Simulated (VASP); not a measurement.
Runs of VASP 6.6.1 on TiTe. Symmetry: Fm-3m, No. 225, cubic system. Conventional cell: a = 6.100 Å, b = 6.100 Å, c = 6.100 Å, α = 90.00°, β = 90.00°, γ = 90.00°. Around Ti (site symmetry m-3m) lie 6 Te at 3.05 Å. Te (site symmetry m-3m) has 6 Ti at 3.05 Å as nearest neighbours. The cell comes from a database or a generator and needn't be the stable form of this composition.

```tsv
task	level	potentials or basis	spin	cell	k mesh	cutoff (eV)	pressure (GPa)	relaxed volume (Å³/atom)
relaxation of cell and atoms	PBE	VASP PAW PBE potentials, release 64 (Ti_sv, Te)	off	relaxed	8 × 8 × 8	600	0.0	22.57
band structure	LDA	VASP PAW LDA potentials, release 64 (Ti_sv, Te)	off	as given	8 × 8 × 8	520	(b)	-
relaxation of cell and atoms	LDA	VASP PAW LDA potentials, release 64 (Ti_sv, Te)	off	relaxed	8 × 8 × 8	600	-0.1	(a)
band structure	LDA	VASP PAW LDA potentials, release 64 (Ti_sv, Te)	SOC, no magnetisation	as given	6 × 6 × 6	520	-14.4	-
band structure	PBE	VASP PAW PBE potentials, release 64 (Ti_sv, Te)	SOC, no magnetisation	as given	6 × 6 × 6	520	-10.6	-
relaxation of cell and atoms	PBEsol	VASP PAW PBE potentials, release 64 (Ti_sv, Te)	off	relaxed	8 × 8 × 8	600	0.0	21.56
```

Alike in all rows: smearing fermi-dirac 0.05 eV.

**Question.** Fill in the values left out.

**Answer.** (a) 21.00; (b) -14.5.

Caveats: the volume moved by over 15 % at a fixed basis, so the end points are rough (some runs); the PAW data sets were made with another functional, which shifts forces and pressure a little (some runs).

Wall-clock times with 2 atoms in the input: LDA band structure, 22 s; LDA cell relaxation, 28 s; PBE band structure with spin-orbit coupling, 95 s; PBE cell relaxation, 1.7 min; PBEsol cell relaxation, 1.8 min; LDA band structure with spin-orbit coupling, 2.2 min. They ran on one MPI rank of Intel Xeon 6975P-C (Granite Rapids). The times give a sense of scale, and aren't a controlled comparison. The hosts were shared, so the times are rough.
